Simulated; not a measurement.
Method: PBEsol, scalar-relativistic; no spin polarisation; PAW, 600 eV, Γ-centred 6×6×4 mesh, 0.05 eV Gaussian smearing. The datasets are the program's generated set soft_2.

The calculation on XAlGeH, where X is one element, gave:

```yaml
Space_group: P3m1 (No. 156)
Conventional_cell: a = 4.377 Å, b = 4.377 Å, c = 5.317 Å, α = 90.00°, β = 90.00°, γ = 120.00°
Volume: 22.05 Å³/atom
Band_gap: 0.77 eV (band path included; the mesh alone gives 0.84 eV)
Smallest_direct_gap: 1.15 eV
Formation_energy_from_the_elements_0_K_uncorrected: -0.47 eV/atom
Bulk_modulus_Birch–Murnaghan: 47 GPa
Pressure_derivative_B0′: 4.2
```

Sites: X on 1a, Al on 1c, Ge on 1b, H on 1c.

**Question.** Which element is X?
A. Ac
B. Fr
C. Ra
D. Th

**Answer.** C. X is Ra, so the compound is RaAlGeH.

This is a trial structure made by placing the elements on a prototype's sites, so it needn't be the stable form.

Semilocal functionals underestimate band gaps, commonly by a third or more. Spin–orbit coupling, which matters for such heavy elements, is left out.

Wall times with 4 atoms in the input, where recorded: PBEsol fixed-volume relaxation (4 runs), 4.8 to 6.3 s each; PBEsol single point, 5.3 s. They ran on 4 threads of AMD EPYC 9R45 (Zen 5). This isn't a like-for-like benchmark. The hosts were shared, so the times are rough. The program was a development build.
